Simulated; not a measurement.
Computed with an electronic-structure code, DFT PBE, scalar-relativistic, plane waves, PAW. All cells share a 420 eV cutoff and Γ-centred k meshes spaced about 0.3 Å⁻¹ or finer (0.25 for metals, 2π included). No spin polarisation.

All energies are static (0 K, no zero-point motion).

Compare these two cells of InReSb2Te, each relaxed at this level.

A.

```cif
data_structure
_symmetry_space_group_name_H-M 'P3m1'
_symmetry_Int_Tables_number 156
_cell_length_a 3.8484
_cell_length_b 3.8484
_cell_length_c 10.9324
_cell_angle_alpha 90.000
_cell_angle_beta 90.000
_cell_angle_gamma 120.000
_cell_volume 140.22
loop_
_atom_site_label
_atom_site_type_symbol
_atom_site_symmetry_multiplicity
_atom_site_Wyckoff_symbol
_atom_site_fract_x
_atom_site_fract_y
_atom_site_fract_z
_atom_site_occupancy
In1 In 1 a 0.00000 0.00000 0.56521 1
Re1 Re 1 a 0.00000 0.00000 0.16484 1
Sb1 Sb 1 b 0.33333 0.66667 0.31371 1
Sb2 Sb 1 b 0.33333 0.66667 0.02631 1
Te1 Te 1 b 0.33333 0.66667 0.75740 1
```

B.

```cif
data_structure
_symmetry_space_group_name_H-M 'I4mm'
_symmetry_Int_Tables_number 107
_cell_length_a 5.3324
_cell_length_b 5.3324
_cell_length_c 9.2258
_cell_angle_alpha 90.000
_cell_angle_beta 90.000
_cell_angle_gamma 90.000
_cell_volume 262.33
loop_
_atom_site_label
_atom_site_type_symbol
_atom_site_symmetry_multiplicity
_atom_site_Wyckoff_symbol
_atom_site_fract_x
_atom_site_fract_y
_atom_site_fract_z
_atom_site_occupancy
In1 In 2 a 0.50000 0.50000 0.12444 1
Re1 Re 2 a 0.00000 0.00000 0.31556 1
Sb1 Sb 4 b 0.50000 0.00000 0.35537 1
Te1 Te 2 a 0.00000 0.00000 0.03050 1
```

Question: Which would you expect to be lower, and how large is the difference?

Answer: A is lower, by 69 meV/atom. A has space group P3m1 (No. 156), 28.0 Å³/atom and no gap on its mesh; B has space group I4mm (No. 107), 26.2 Å³/atom and no gap. Counting Sb or Te atoms around In and Re (for each partner element, those within 1.25 times its shortest distance or 1.15 times the sum of covalent radii, where it is the nearest in units of that sum or under 1.3; a plus sign parts groups by distance over the sum of covalent radii; the shortest distance is added where it exceeds 1.18 times the sum of covalent radii), A has In 3+3, Re 6 and B has In 8 from 3.4 Å, Re 5. The lower one is the more open, so pressure narrows the difference. Even the lower one lies +0.28 eV/atom against the reference forms of the elements (uncorrected), so neither is stable at this level. In A, In has 3 Te at 3.06 Å and 3 Sb at 3.54 Å; around Re lie 6 Sb at 2.69–2.75 Å; Sb on its first site has 3 Re at 2.75 Å and 1 Sb at 3.14 Å; Te has 1 Sb at 2.94 Å and 3 In at 3.06 Å; 1 more site not described. In B, In has 1 Re at 2.85 Å, 4 Sb at 3.41 Å and 4 Sb at 3.64 Å; Re is surrounded by 1 Te at 2.63 Å, 4 Sb at 2.69 Å and 1 In at 2.85 Å; Sb is surrounded by 2 Re at 2.69 Å and 2 Te at 3.12 Å; around Te lie 1 Re at 2.63 Å and 4 Sb at 3.12 Å. Both come from trial cells of a structure search, whose lowest cell (P3m1, 28.1 Å³/atom) lies 74 meV/atom below the lower of the two.

Spin–orbit coupling, which can matter for Re, Sb and Te, is left out. A magnetic state wasn't ruled out in cells without spin, among them I4mm. Trial moments fell under 0.15 μB along the way in P3m1; another start might hold them. Cells relaxed within their symmetry can be saddle points. Some types were kept out of the candidates beforehand, so the set may lack a known form.

Wall-clock times with 5 atoms in the input, where recorded: PBE single point (2 runs), 25 to 29 s each; PBE cell relaxation (3 runs), 73 s to 4.7 min each. They ran on one thread of Intel Xeon Platinum 8259CL (Skylake/Cascade Lake). Launch command: `dft run input.yaml --threads 1 --pin off --max-ram 2560MiB --backend cpu --events-out ev --progress --plain --runs-dir out`. The times give a sense of scale, and aren't a controlled comparison. The hosts were shared, so the times are rough. The program was a development build.
